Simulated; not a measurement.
Level of theory: DFT, PBE, scalar-relativistic, no spin polarisation; plane waves to 420 eV with PAW datasets, Γ-centred 10×10×6 mesh, 0.05 eV Gaussian smearing; PAW files: the program's generated set soft_2.

A compound XF2 has these computed properties.

- Space group: P-3m1 (No. 164)
- Conventional cell: a = 4.203 Å, b = 4.203 Å, c = 5.454 Å, α = 90.00°, β = 90.00°, γ = 120.00°
- Volume: 27.82 Å³/atom
- Band gap: 5.77 eV
- Smallest direct gap: 5.79 eV
- Bader charges: X 1.68; F -0.84 e
- Formation energy from the elements (0 K, uncorrected): -3.71 eV/atom
- Elastically stable: no (eigenvalue of -0.7 GPa)

Sites: X on 1a, F on 2d.

Which element is X?
A. Cs
B. Ce
C. La
D. Ba

D. X is Ba, so the compound is BaF2.

The start was a prototype's sites filled with these elements. The Crystallography Open Database lists the compound in space group Fm-3m, so this is a trial structure.

Semilocal functionals underestimate band gaps, commonly by a third or more. Scalar-relativistic only: spin–orbit splittings of the heavy atoms' levels are missing.

Wall-clock times with 3 atoms in the input, where recorded: PBE fixed-volume relaxation (7 runs), 5.5 to 8.9 s each; PBE single point, 10 s; PBE elastic-constant run, 46 s. They ran on 2 threads of AMD EPYC 9R45 (Zen 5). Each time covers all that its run computed. The hosts were shared, so the times are rough. The program was a development build.
